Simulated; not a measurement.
CrN:

```
CELL_PARAMETERS angstrom
2.89625 0.00000 0.00000
-1.44812 2.50822 0.00000
0.00000 0.00000 2.82659
ATOMIC_POSITIONS crystal
Cr 0.00000 0.00000 0.00000
N 0.66667 0.33333 0.50000
```

The cell comes from a database or a generator and needn't be the stable form of this composition.

Base run:

- Program: an electronic-structure code
- Functional: PBE
- Potentials or basis: built-in PAW
- Cutoff: 420 eV (not typed: the program's choice for these potentials)
- k mesh: 9 × 9 × 8
- Occupations: fermi-dirac, width 0.05 eV
- Spin: collinear spin, ferromagnetic start
- Starting moments: [3.8, 0.0] μB
- Fixed moment: 3.8 μB

Its results: pressure 2.0 GPa; site moments Cr +2.92; N +0.23 μB.

After a change of settings the same cell gave: pressure 59.6 GPa; site moments Cr +3.58; N +1.35 μB. Which change was it?
A. fixed moment from 3.8 μB to 6 μB; moments at the start from [3.8, 0.0] to [6.0, 0.0]
B. fixed moment from 3.8 μB to 2.2 μB; moments at the start from [3.8, 0.0] to [2.2, 0.0]
C. fixed moment from 3.8 μB to 3 μB; moments at the start from [3.8, 0.0] to [3.0, 0.0]
D. fixed moment from 3.8 μB to 0.8 μB; moments at the start from [3.8, 0.0] to [0.8, 0.0]

A.

Caveats: the total moment is fixed, so each spin has its own Fermi level; a cell with one magnetic atom can't hold antiferromagnetic order, which such compounds often take; the thresholds are loose for stress; the pressure on the cell as given is tens of GPa (some runs).

Cost: 7 timed runs behind this (PBE single point; inputs of 2 atoms) took 2.5 to 3.5 s of wall time each (median 2.8 s), on 2 threads of Arm Neoverse V1. Launch command: `dft run input.yaml --threads 2 --pin off --max-ram 5632MiB --backend cpu --events-out ev --progress --plain --runs-dir out`. The hosts were shared with other jobs. The program was a development build.
